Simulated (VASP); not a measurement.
Sb2TeO2:

```
Sb Te O
1.0
     3.86556   -0.03103    0.01116
    -0.09968   12.46261   -0.01994
     0.01115   -0.00620    3.98686
Sb Te O
4 2 4
Cartesian
  2.1592 1.8592 1.8184
  0.1013 4.2028 3.8580
  3.6168 8.0403 0.1441
  1.7047 10.6843 1.8408
  3.7417 12.3960 3.8464
  1.7536 6.0873 2.0717
  -0.0100 3.0890 1.9179
  1.9475 3.0393 3.9019
  1.8356 9.3442 3.9560
  -0.0525 9.3733 2.1392
```

The cell was built by a generator and needn't be a form met in nature.

```yaml
Program: VASP 6.6.1
Task: relaxation of cell and atoms
Functional: PBE
Potentials_or_basis: VASP PAW PBE potentials, release 64 (Sb, Te, O)
Cutoff: 520 eV
k_mesh: 6 × 2 × 6
Occupations: gaussian, width 0.15 eV
Spin: no spin polarisation
```

At the start: pressure -0.6 GPa; volume 19.21 Å³/atom.

**Question.** Where does the relaxation end?

**Answer.** Over 98 steps the energy falls by 61.8 meV/atom and the volume is 20.67 Å³/atom (+7.6 %); space group P1 (No. 1, to 0.05 Å).

Step by step:
```tsv
step	energy change (eV)	largest force (eV/Å)	pressure (GPa)	volume (Å³)
1	0.0000	1.6338	-0.59	192.05
4	-0.4088	0.4144	-1.34	195.27
7	-0.4647	0.2808	0.22	192.88
10	-0.4984	0.1442	0.66	192.25
13	-0.5066	0.1597	0.11	193.49
16	-0.5148	0.0975	0.07	194.10
19	-0.5179	0.1293	0.29	194.03
22	-0.5236	0.1712	0.06	195.44
25	-0.5383	0.2508	-0.61	199.94
28	-0.5478	0.1731	-0.06	198.66
31	-0.5530	0.1306	0.17	198.94
34	-0.5771	0.1345	-0.16	201.54
37	-0.5861	0.1064	0.33	201.00
40	-0.5909	0.1237	0.02	201.62
43	-0.5963	0.0730	0.20	201.47
46	-0.5988	0.0474	0.06	201.76
49	-0.5996	0.0407	-0.04	202.07
52	-0.5998	0.0651	-0.09	202.23
55	-0.6010	0.0365	0.07	202.37
58	-0.6019	0.0512	-0.07	203.21
61	-0.6030	0.1233	0.28	203.62
64	-0.6047	0.1036	0.15	204.52
67	-0.6056	0.0641	-0.15	205.28
70	-0.6062	0.1404	0.03	206.14
73	-0.6089	0.0718	0.15	205.50
76	-0.6101	0.0901	-0.13	206.15
79	-0.6112	0.0961	0.03	206.09
82	-0.6130	0.0690	0.12	205.89
85	-0.6142	0.0497	-0.08	206.43
88	-0.6158	0.0741	0.13	206.41
91	-0.6163	0.0562	-0.11	206.76
94	-0.6176	0.0368	0.03	206.58
97	-0.6178	0.0396	-0.06	206.77
98	-0.6179	0.0255	-0.02	206.73
```

Final structure:
```
CELL_PARAMETERS angstrom
4.07049 0.05315 -0.07672
0.17508 12.44162 0.15816
-0.07959 0.04965 4.08491
ATOMIC_POSITIONS crystal
Sb 0.58169 0.15485 0.41727
Sb 0.07129 0.34367 0.90130
Sb 0.04030 0.65140 0.07767
Sb 0.41138 0.84695 0.44810
Te 0.97059 0.99636 0.03185
Te 0.45823 0.49628 0.50825
O 0.99355 0.24784 0.49454
O 0.49287 0.24747 0.99212
O 0.44915 0.74769 0.04528
O 0.99930 0.74741 0.49318
```

Timing: the PBE cell relaxation behind this (10 atoms in its input) needed 26 min of wall time on 2 MPI ranks of Intel Xeon Platinum 8488C (Sapphire Rapids). Command: `mpirun -np 2 vasp_std > vasp.out`. The host was shared, so the time is rough.
